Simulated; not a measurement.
## What DFT gives for GdSe

```
Gd Se
1.0
     0.00000    3.06380    3.06380
     3.06380    0.00000    3.06380
     3.06380    3.06380    0.00000
Gd Se
1 1
Direct
  0.00000 0.00000 0.00000
  0.50000 0.50000 0.50000
```

Level: PBE, spin-orbit coupling; 420 eV; 7×7×7 Γ-centred mesh; fermi-dirac occupations (width 0.1 eV); the program, fixed geometry.

Magnetic state (reached from a saved solution, and it need not be the lowest): Gd1 along (0.00, 0.71, 0.71).

Q: Give the spin moments.

A: Gd1 6.73 μB of spin moment in Bader basins; net size 6.74 μB a cell.

Q: How is the charge shared?

A: Bader charges in e: Gd +1.52, Se -1.52. In the mean Gd gives up most and Se takes most.

Q: Metal or insulator?

A: It is a metal, with about 2.8 states/eV a cell as the mean within 0.25 eV of the Fermi level, mostly Gd f (68 %) and Gd d (26 %).

Q: Is the cell too large or too small?

A: The pressure is -6.2 GPa (compression positive), so with the atoms held at these fractions the cell would first shrink.

Origin: a known structure type with other elements, at an estimated volume, so it need not be a known compound. Caveats: the SCF threshold is loose for a stress; f shells without a U or exact exchange are poorly placed.

The run behind this (2 atoms in its input) took 79 s of wall time on 2 threads (processor not recorded). The program was a development build.
